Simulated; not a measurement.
**Kick test of a cell of NaB4**

It was reached by relaxing an invented guess, and it needn't be the stable form of this composition.

Theory: DFT PBE, scalar-relativistic, plane waves, PAW. Cutoff 420 eV; k points 8×8×6 on the computed 10-atom cell (Γ-centred); Gaussian smearing, width 0.10 eV; no spin polarisation.

The cell below (10 atoms, space group Cc (No. 9)) is relaxed within its symmetry.

```
Na B
1.0
     3.06764   -3.41369   -0.00244
     3.06764    3.41369   -0.00244
    -3.06523    0.00000    4.98745
Na B
2 8
Cartesian
  2.6894 2.2639 2.1464
  1.1568 -2.2639 4.6401
  2.6594 -0.7345 1.1204
  0.3709 2.3196 3.8110
  2.8832 -1.8937 2.5077
  2.2978 -0.2896 2.8657
  4.4159 1.8937 0.0139
  3.8304 0.2896 0.3720
  1.9035 -2.3196 1.3172
  1.1267 0.7345 3.6141
```

For the test it was strained at random (σ = 1.5 % a component), the atoms were moved at random (σ = 0.05 Å), and all was relaxed again on a coarse 6×6×4 mesh (in the run’s order of axes) with 0.20 eV smearing, with no symmetry imposed.

Q: Does it come back?

A: It returns, within 1 meV/atom of the unmoved cell on that mesh and with the same symmetry when read at 0.1 Å. So it is stable against the distortions that fit this cell and that this random move excites. Modes that don't fit the cell aren't tested.

Wall time of the runs with 10 atoms in the input, where recorded: PBE single point, 15 s; PBE cell relaxation (2 runs), 3.1 to 4.3 min each. They ran on one thread of Arm Neoverse V1. Each time covers all that its run computed. The hosts were shared with other jobs. The program was a development build.
